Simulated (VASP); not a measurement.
A VASP 6.6.1 relaxation on HgS

INCAR

```
PREC = Accurate
EDIFFG = -5E-3
MAXMIX = 10
NBANDS = 16
LCHARG = .FALSE.
NELM = 120
ISIF = 3
EDIFF = 0.0001
LREAL = .FALSE.
LWAVE = .FALSE.
ISMEAR = -1
ENCUT = 600
LASPH = .TRUE.
IBRION = 2
NSW = 40
GGA = PS
SIGMA = 0.02
```

KPOINTS

```
KPOINTS created by Atomic Simulation Environment
0
Gamma
5 5 5
0 0 0
```

POSCAR

```
Hg S
 1.0000000000000000
     0.0000000000000000    2.9958055170111848    2.9958055170111848
     2.9958055170111848    0.0000000000000000    2.9958055170111848
     2.9958055170111848    2.9958055170111848    0.0000000000000000
 Hg  S
   1   1
Cartesian
  0.0000000000000000  0.0000000000000000 -0.0000000000000000
  1.4979027585055924  1.4979027585055924  1.4979027585055924
```

The recommended PBE PAW datasets give the neutral cell 18 valence electrons.

Command

```
mpirun -np 1 vasp_std
```

Task: Predict the outcome of this run.

Result: It converged. Results: relaxed cell vector lengths 4.168, 4.168, 4.168 Å; relaxed cell volume 51.19 Å³.

OSZICAR

```
N       E                     dE             d eps       ncg     rms          rms(c)
DAV:   1     0.126258618306E+03    0.12626E+03   -0.92745E+03   320   0.113E+03
DAV:   2    -0.613252478183E+00   -0.12687E+03   -0.11693E+03   360   0.259E+02
DAV:   3    -0.561935377011E+01   -0.50061E+01   -0.49910E+01   424   0.525E+01
DAV:   4    -0.565103940770E+01   -0.31686E-01   -0.31684E-01   392   0.429E+00
DAV:   5    -0.565148558881E+01   -0.44618E-03   -0.44618E-03   416   0.490E-01    0.883E+00
DAV:   6    -0.525364652785E+01    0.39784E+00   -0.68721E-01   488   0.120E+01    0.699E+00
DAV:   7    -0.524363692649E+01    0.10010E-01   -0.13253E-01   320   0.261E+00    0.322E+00
DAV:   8    -0.524008755165E+01    0.35494E-02   -0.14256E-02   416   0.145E+00    0.196E-01
DAV:   9    -0.523976182845E+01    0.32572E-03   -0.13945E-03   392   0.552E-01    0.576E-02
DAV:  10    -0.523979275737E+01   -0.30929E-04   -0.16581E-04   328   0.105E-01
...
       N       E                     dE             d eps       ncg     rms          rms(c)
DAV:   1    -0.527872083923E+01   -0.17566E-01   -0.30148E-01   336   0.632E+00    0.101E+00
DAV:   2    -0.526241490662E+01    0.16306E-01   -0.47297E-02   376   0.299E+00    0.303E-01
DAV:   3    -0.526240786947E+01    0.70371E-05   -0.92796E-04   320   0.245E-01
   3 F= -.52624079E+01 E0= -.52621023E+01  d E =-.226151E-01
       N       E                     dE             d eps       ncg     rms          rms(c)
DAV:   1    -0.526316377403E+01   -0.74887E-03   -0.12533E-02   336   0.128E+00    0.171E-01
DAV:   2    -0.526242171923E+01    0.74205E-03   -0.20304E-03   360   0.631E-01    0.950E-02
DAV:   3    -0.526242400785E+01   -0.22886E-05   -0.41805E-05   160   0.484E-02
   4 F= -.52624240E+01 E0= -.52621185E+01  d E =-.226313E-01
```

```
ionic step  ΔE (meV/atom)  volume (Å³)  largest force (eV/Å)  pressure (GPa)  electronic steps
         1            0.0        53.77                 0.000           -2.51                10
         2          -10.7        50.57                 0.000            0.59                 6
         3          -11.3        51.08                 0.000            0.11                 3
         4          -11.3        51.19                 0.000            0.00                 3
```

On sound settings the PBEsol relaxation ends at 51.10 Å³.

The VASP run behind this (2 atoms in its input) took 11 s (wall time) on one MPI rank of Intel Xeon 6975P-C. The host was shared with other jobs.
